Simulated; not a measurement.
Level of theory: DFT PBE, scalar-relativistic, plane waves, PAW. Several structures of Al3Si2B were relaxed, and the powder pattern of one of them was computed from 10° to 70° in 2θ (λ = 1.5406 Å; lines under 1 % are left out).

Cu Kα1 powder pattern (kinematic, no thermal factors).
2θ (°) (relative intensity): 17.15 (83), 19.22 (38), 22.75 (9), 25.87 (83), 33.57 (49), 34.70 (64), 35.84 (31), 37.91 (83), 39.01 (53), 41.89 (12), 42.85 (8), 42.90 (3), 43.80 (100), 46.47 (32), 49.05 (16), 52.34 (37), 53.15 (15), 53.19 (22), 54.01 (13), 55.53 (36), 58.57 (2), 60.12 (6), 65.73 (7), 67.13 (14), 67.14 (8), 67.14 (5), 67.17 (21), 67.87 (8)

Task: Which structure gives it?
1.

```cif
data_structure
_symmetry_space_group_name_H-M 'R-3m:H'
_symmetry_Int_Tables_number 166
_cell_length_a 5.8854
_cell_length_b 5.8854
_cell_length_c 9.0845
_cell_angle_alpha 90.000
_cell_angle_beta 90.000
_cell_angle_gamma 120.000
_cell_volume 272.51
loop_
_atom_site_label
_atom_site_type_symbol
_atom_site_symmetry_multiplicity
_atom_site_Wyckoff_symbol
_atom_site_fract_x
_atom_site_fract_y
_atom_site_fract_z
_atom_site_occupancy
Al1 Al 9 e 0.50000 0.50000 0.00000 1
Si1 Si 6 c 0.33333 0.66667 0.78878 1
B1 B 3 b 0.33333 0.66667 0.16667 1
```

2.

```cif
data_structure
_symmetry_space_group_name_H-M 'P6/mmm'
_symmetry_Int_Tables_number 191
_cell_length_a 5.4159
_cell_length_b 5.4159
_cell_length_c 4.1140
_cell_angle_alpha 90.000
_cell_angle_beta 90.000
_cell_angle_gamma 120.000
_cell_volume 104.50
loop_
_atom_site_label
_atom_site_type_symbol
_atom_site_symmetry_multiplicity
_atom_site_Wyckoff_symbol
_atom_site_fract_x
_atom_site_fract_y
_atom_site_fract_z
_atom_site_occupancy
Al1 Al 3 f 0.50000 0.00000 0.00000 1
Si1 Si 2 d 0.33333 0.66667 0.50000 1
B1 B 1 b 0.00000 0.00000 0.50000 1
```

3.

```cif
data_structure
_symmetry_space_group_name_H-M 'Fmmm'
_symmetry_Int_Tables_number 69
_cell_length_a 4.7422
_cell_length_b 9.2274
_cell_length_c 10.3315
_cell_angle_alpha 90.000
_cell_angle_beta 90.000
_cell_angle_gamma 90.000
_cell_volume 452.09
loop_
_atom_site_label
_atom_site_type_symbol
_atom_site_symmetry_multiplicity
_atom_site_Wyckoff_symbol
_atom_site_fract_x
_atom_site_fract_y
_atom_site_fract_z
_atom_site_occupancy
Al1 Al 8 i 0.50000 0.00000 0.70335 1
Al2 Al 4 b 0.50000 0.00000 0.00000 1
Si1 Si 8 h 0.00000 0.78815 0.00000 1
B1 B 4 a 0.00000 0.00000 0.00000 1
```

4.

```cif
data_structure
_symmetry_space_group_name_H-M 'P-3m1'
_symmetry_Int_Tables_number 164
_cell_length_a 4.3820
_cell_length_b 4.3820
_cell_length_c 5.2259
_cell_angle_alpha 90.000
_cell_angle_beta 90.000
_cell_angle_gamma 120.000
_cell_volume 86.90
loop_
_atom_site_label
_atom_site_type_symbol
_atom_site_symmetry_multiplicity
_atom_site_Wyckoff_symbol
_atom_site_fract_x
_atom_site_fract_y
_atom_site_fract_z
_atom_site_occupancy
Al1 Al 2 d 0.33333 0.66667 0.40987 1
Al2 Al 1 a 0.00000 0.00000 0.00000 1
Si1 Si 2 d 0.33333 0.66667 0.91669 1
B1 B 1 b 0.00000 0.00000 0.50000 1
```

Result: 3. Its strongest line, at 2θ = 43.80°, has d = λ/(2 sin θ) = 2.065 Å and is the (1 3 3) reflection of the conventional Fmmm cell with a = 4.742 Å, b = 9.227 Å, c = 10.332 Å. The others have their strongest lines at 36.6° (1); 39.8° (2); 41.2° (4).

The cells needn't be stable.
